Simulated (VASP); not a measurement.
Set up this calculation in VASP 6.6.1, as the native input.

```yaml
Task: single point
Functional: RPBE
Potentials_or_basis: VASP PAW PBE potentials, release 64 (Ni)
Cutoff: 520 eV
k_mesh: 26 × 26 × 26
Occupations: fermi-dirac, width 0.1 eV
Spin: no spin polarisation
Dipole_correction: no
Further_INCAR_settings: ALGO = Fast; EDIFF = 1e-06; NBANDS = 11
```

The structure of Ni lies in POSCAR:

```
Ni
1.0
   -1.4113966800      1.4113966800      1.4113966800
    1.4113966800     -1.4113966800      1.4113966800
    1.4113966800      1.4113966800     -1.4113966800
Ni
1
Direct
    0.0000000000      0.0000000000      0.0000000000
```

This isn't the form of Ni at room conditions, which is fcc.

One way to write it, as run:

INCAR

```
SYSTEM = Ni
PREC     = Accurate       ! precision mode
ENCUT    = 520            ! plane-wave cutoff, eV
EDIFF    = 1E-6           ! SCF threshold, eV
ISMEAR   = -1             ! smearing method
SIGMA    = 0.1            ! smearing width, eV
LREAL    = .FALSE.        ! projectors in reciprocal space
LASPH    = .TRUE.         ! aspherical terms in the spheres
NELM     = 80             ! most SCF steps
ALGO     = Fast           ! electronic algorithm
ISIF     = 2              ! what is computed and relaxed
LWAVE    = .FALSE.        ! write WAVECAR
LCHARG   = .TRUE.         ! write CHGCAR
GGA      = RP             ! functional
LELF     = .TRUE.         ! ELF
LVHAR    = .TRUE.       
NBANDS   = 11             ! bands
```

KPOINTS

```
Automatic mesh
0
G
  26 26 26
  0 0 0
```

Potentials or basis: VASP PAW PBE potentials, release 64 (Ni).

Run with:

```bash
$ cat potpaw_PBE.64/Ni/POTCAR > POTCAR
$ mpirun -np 1 vasp_std > vasp.out
```

It gave:

```yaml
Pressure: -0.3 GPa
Band_gap_on_the_k_mesh: none (metal or under the smearing width)
```

Caveat: the PAW data sets were made with another functional, which shifts forces and pressure a little; the run has no spin polarisation.

It took 35 s on 1 thread of AMD EPYC 9R45 96-Core Processor (Zen 5), with other jobs on the host, peak memory 0.14 GiB.
